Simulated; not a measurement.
This guess for InGa3N4 is about to be relaxed.

```yaml
crystal:
  lattice:
    - [3.50985, 0.00000, 0.00000]
    - [0.00000, 4.96367, 0.00000]
    - [0.00000, 0.00000, 7.01969]
  atoms:
    - { symbol: In, position: [0.00000, 0.50000, 0.50000] }
    - { symbol: Ga, position: [0.00000, 0.50000, 0.00000] }
    - { symbol: Ga, position: [0.50000, 0.00000, 0.25000] }
    - { symbol: Ga, position: [0.50000, 0.00000, 0.75000] }
    - { symbol: N, position: [0.00000, 0.00000, 0.00000] }
    - { symbol: N, position: [0.50000, 0.50000, 0.25000] }
    - { symbol: N, position: [0.00000, 0.00000, 0.50000] }
    - { symbol: N, position: [0.50000, 0.50000, 0.75000] }
```

Method: DFT PBE, scalar-relativistic, plane waves, PAW. Cutoff 420 eV, Gaussian smearing, Γ-centred meshes. Cell and atoms relax first on a coarse mesh and then on a finer one. In between, the cell is made exact in the group found at 0.06 Å. In metals the finer mesh still leaves noise of several meV/atom or more. The steps can't lower the symmetry of their start. No spin polarisation in the relaxation; trial moments died out in a coarse test.

A guess keeps its type if space group and coordination stay and the shape of the cell changes little (axis ratios within about 15 %, angles within 6°); the volume may change.

Question: Will the relaxed cell still be of the starting type?

Answer: It keeps its type. The symmetry stays Pmmm (No. 47). The volume per atom shrinks by 30.5 %, from 15.3 to 10.6 Å³. The shortest distance goes from 2.48 Å (Ga–N and In–N) to 2.10 Å (Ga–N). Counting neighbours within 15 % of an atom's shortest distance, the start has Ga 6, In 6, N 6 and the end Ga 6, In 6, N 6.

Formation energies are uncorrected and refer to the elements' standard structures at the same level (N₂ as a molecule).

Question: At what energy does it end?

Answer: +0.17 eV/atom. It can't be a ground state, since the elements alone are lower.

The last run used a 12×8×6 mesh (in the run's order of axes) for its 8-atom cell and Gaussian smearing of 0.10 eV. A structure relaxed within its symmetry needn't be a true minimum. Another cell of InGa3N4 relaxed alike, in P-43m, lies 0.42 eV/atom lower, so this cell isn't the stable form at this level.

Wall times with 8 atoms in the input, where recorded: PBE single point (3 runs), 9.4 to 46 s each; PBE cell relaxation (3 runs), 17 s to 2.6 min each. They ran on one thread of Intel Xeon Platinum 8259CL (Skylake/Cascade Lake). Launch command: `dft run input.yaml --threads 1 --pin off --max-ram 2560MiB --backend cpu --events-out ev --progress --plain --runs-dir out`. This isn't a like-for-like benchmark. The hosts were shared with other jobs. The program was a development build.
